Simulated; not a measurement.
Start of a relaxation of B2O3:

```yaml
crystal:
  lattice:
    - [-2.25177, 2.25177, 7.80035]
    - [2.25177, -2.25177, 7.80035]
    - [2.25177, 2.25177, -7.80035]
  atoms:
    - { symbol: B, position: [0.08333, 0.08333, 0.00000] }
    - { symbol: B, position: [0.83333, 0.33333, 0.50000] }
    - { symbol: B, position: [0.91667, 0.91667, 0.00000] }
    - { symbol: B, position: [0.66667, 0.16667, 0.50000] }
    - { symbol: O, position: [0.00000, 0.00000, 0.00000] }
    - { symbol: O, position: [0.37500, 0.12500, 0.25000] }
    - { symbol: O, position: [0.87500, 0.12500, 0.75000] }
    - { symbol: O, position: [0.87500, 0.12500, 0.25000] }
    - { symbol: O, position: [0.87500, 0.62500, 0.75000] }
    - { symbol: O, position: [0.75000, 0.25000, 0.50000] }
```

Level of theory: DFT PBE, scalar-relativistic, plane waves, PAW. Cutoff 420 eV, Gaussian smearing, Γ-centred meshes. Cell and atoms relax first on a coarse mesh and then on a converged one. In between, the cell is made exact in the group found at 0.06 Å. The steps can't lower the symmetry of their start. No spin polarisation.

A guess keeps its type if space group and coordination stay and the shape of the cell changes little (axis ratios within about 15 %, angles within 6°); the volume may change.

Q: Does this structure survive the relaxation?

A: It keeps its type. The symmetry stays I4_1/amd (No. 141). The volume per atom grows by 14.7 %, from 15.8 to 18.1 Å³. The shortest distance goes from 1.30 Å (B–O) to 1.36 Å (B–O). The ratio c/a of the conventional cell changes by a factor of 0.99. Counting neighbours within 15 % of an atom's shortest distance, the start has B 3, O 2 and the end B 3, O 2.

The last run used an 8×8×8 mesh for its 10-atom cell and Gaussian smearing of 0.02 eV. Symmetry constrained the relaxation, so the result can be a saddle point. Another cell of B2O3 relaxed alike, in C2, lies 116 meV/atom lower, so this cell isn't the stable form at this level.

Wall time of the runs with 10 atoms in the input, where recorded: PBE single point, 9.9 s; PBE cell relaxation (3 runs), 51 s to 3.4 min each. They ran on one thread of Arm Neoverse V1 or Intel Xeon at 2.7 GHz. Launch command: `dft run input.yaml --threads 1 --pin off --max-ram 2560MiB --backend cpu --events-out ev --progress --plain --runs-dir out`. Each time covers all that its run computed. The hosts were shared with other jobs. The program was a development build.
